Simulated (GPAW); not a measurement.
Wanted: an ASE script for a GPAW 26.7.0 run.

```yaml
Task: single point
Functional: PBE
Potentials_or_basis: GPAW PAW data sets (gpaw-data 1.2.1)
Cutoff: 600 eV
Basis: pw
k_mesh: 8 × 8 × 8
Occupations: fermi-dirac, width 0.05 eV
Spin: no spin polarisation
Maxiter: 150
```

The system is GePd.

```xyz
2
Lattice="3.1717 0.0000 0.0000 0.0000 3.1717 0.0000 0.0000 0.0000 3.1717" Properties=species:S:1:pos:R:3 pbc="T T T"
Ge    0.0000    0.0000    0.0000
Pd    1.5858    1.5858    1.5858
```

The cell was built by a generator and needn't be a form met in nature.

The input as run:

run.py

```python
from ase import Atoms
from ase.dft.bandgap import bandgap
from ase.io import write
from ase.units import GPa
from gpaw import GPAW, PW

atoms = Atoms(['Ge', 'Pd'],
              cell=[[3.17167, 0.0, 0.0],
                    [0.0, 3.17167, 0.0],
                    [0.0, 0.0, 3.17167]],
              scaled_positions=[[0.0, 0.0, 0.0],
                                [0.5, 0.5, 0.5]],
              pbc=True)

calc = GPAW(mode=PW(600),
            xc='PBE',
            kpts={'size': (8, 8, 8), 'gamma': True},
            occupations={'name': 'fermi-dirac', 'width': 0.05},
            nbands=20,
            convergence={'density': 1e-05, 'energy': 1e-05},
            maxiter=150,
            txt='gpaw.txt')
atoms.calc = calc
energy = atoms.get_potential_energy()
forces = atoms.get_forces()
stress = atoms.get_stress()
calc.write('gs.gpw')
write('result.traj', atoms)
print(f'Energy: {energy:.6f} eV')
print('Forces (eV/A):')
print(forces.round(4))
print('Stress (GPa):', (stress / GPa).round(3))
print('Fermi level:', round(calc.get_fermi_level(), 4), 'eV')
print(f'Gap: {bandgap(calc)[0]:.4f} eV, direct: {bandgap(calc, direct=True)[0]:.4f} eV')
```

Potentials or basis: GPAW PAW data sets (gpaw-data 1.2.1), pw.

The run is started by

```console
$ OMP_NUM_THREADS=1 python run.py
```

It gave:

The pressure is 0.3 GPa and the band gap on the k mesh is none (metal or under the smearing width).

Run time: 17 s on 1 thread of Arm Neoverse V1 (shared host), peak memory 0.15 GiB.
